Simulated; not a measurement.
Method: DFT PBE, scalar-relativistic, plane waves, PAW. All cells share a 420 eV cutoff and Γ-centred k meshes spaced at most about 0.3 Å⁻¹ (about 0.25 or finer for metals, 2π included). No spin polarisation in the final relaxations.

All energies are static (0 K, no zero-point motion). All come from trial cells, and lower structures may exist.

**Question.** These unrelaxed guesses for Al4W are each relaxed within their symmetry. Order them by the energy at which they end, lowest first.
A.

```xyz
5
Lattice="4.2753 0.0000 0.0000 0.0000 4.2753 0.0000 0.0000 0.0000 4.2753" Properties=species:S:1:pos:R:3 pbc="T T T"
Al    2.1376    0.0000    0.0000
Al    0.0000    2.1376    0.0000
Al    0.0000    0.0000    2.1376
Al    2.1376    2.1376    2.1376
W     0.0000    0.0000    0.0000
```

B.

```xyz
5
Lattice="-2.1201 2.1201 2.7204 2.1201 -2.1201 2.7204 2.1201 2.1201 -2.7204" Properties=species:S:1:pos:R:3 pbc="T T T"
Al    0.0000    0.0000    4.5296
Al    0.0000    0.0000    0.9112
Al    0.0000    2.1201    0.0000
Al    2.1201    0.0000    0.0000
W     0.0000    0.0000    2.7204
```

C.

```xyz
5
Lattice="-2.7196 2.7196 2.7196 2.7196 -2.7196 2.7196 2.7196 2.7196 -2.7196" Properties=species:S:1:pos:R:3 pbc="T T T"
Al    1.3598    1.3598   -1.3598
Al   -1.3598    1.3598    1.3598
Al    1.3598   -1.3598    1.3598
Al    1.3598    1.3598    1.3598
W     0.0000    0.0000    0.0000
```

D.

```xyz
5
Lattice="0.0000 3.4971 3.4971 3.4971 0.0000 3.4971 3.4971 3.4971 0.0000" Properties=species:S:1:pos:R:3 pbc="T T T"
Al    4.4065    4.4065    4.4065
Al    2.5878    2.5878    4.4065
Al    2.5878    4.4065    2.5878
Al    4.4065    2.5878    2.5878
W     1.7486    1.7486    1.7486
```

**Answer.** C (ends in Im-3m, 0 meV/atom), D (ends in F-43m, 0.47 eV/atom), B (ends in I4/mmm, 0.63 eV/atom), A (ends in Pm-3m, 0.78 eV/atom). Even the lowest end lies +0.04 eV/atom against the elements.

These runs have no spin–orbit coupling, which can matter for W. With atoms moved at random, Im-3m came back. Other cells relaxed within their symmetry can be saddle points. Some structure types and database cells were kept out of the candidates from the start, so a known form may be missing.

Cost: 4 of the runs behind this (PBE cell relaxation; inputs of 5 atoms) needed 8.5 to 94 s of wall time each, on one thread of Arm Neoverse V2. Launch command: `dft run input.yaml --threads 1 --pin off --max-ram 2560MiB --backend cpu --events-out ev --progress --plain --runs-dir out`. The hosts were shared, and the program was a development build.
